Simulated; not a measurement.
Method: DFT PBE, scalar-relativistic, plane waves, PAW. All cells share a 420 eV cutoff and Γ-centred k meshes spaced at most about 0.3 Å⁻¹ (about 0.25 or finer for metals, 2π included). Spin is collinear.

These are static total energies at zero pressure.

Two forms of ZrNbTe3 were relaxed alike.

A. (parallel moments up to 1.7 μB)

```
Zr Nb Te
1.0
     5.38120    0.00000    0.00000
     0.00000    5.38120    0.00000
     0.00000    0.00000    5.38120
Zr Nb Te
1 1 3
Direct
  0.00000 0.00000 0.00000
  0.50000 0.50000 0.50000
  0.00000 0.50000 0.50000
  0.50000 0.00000 0.50000
  0.50000 0.50000 0.00000
```

B. (parallel moments up to 3.2 μB, with smaller opposite ones on Te)

```
Zr Nb Te
1.0
     5.53837    0.00000    0.00000
     0.00000    5.53837    0.00000
     0.00000    0.00000    5.53837
Zr Nb Te
1 1 3
Cartesian
  2.7692 2.7692 2.7692
  0.0000 0.0000 0.0000
  2.7692 0.0000 2.7692
  2.7692 2.7692 0.0000
  0.0000 2.7692 2.7692
```

Question: Which placement of the atoms is lower in energy, and by how much?

Answer: A is lower, by 87 meV/atom. The two share one framework of sites and differ in which element sits where. A has the cubic perovskite type, space group Pm-3m (No. 221), 31.2 Å³/atom and no gap on its mesh; B has the cubic perovskite type, space group Pm-3m (No. 221), 34.0 Å³/atom and no gap. Counting Te atoms around Nb and Zr (those within 1.25 times the shortest such distance or 1.15 times the sum of covalent radii; the shortest distance is added where it is long for a bond), A has Zr 12 from 3.8 Å, Nb 6 and B has Zr 6, Nb 12 from 3.9 Å. The denser one is the lower, and pressure would at first widen the difference. Even the lower one lies +0.44 eV/atom against the reference forms of the elements (uncorrected), so neither is stable at this level. Both come from invented guesses. The lowest form computed isn't among them: it has space group P4mm (No. 99), 39.1 Å³/atom and lies 0.47 eV/atom below the best shown.

Spin–orbit coupling, which can matter for Te, is left out. Another magnetic order may lie lower.
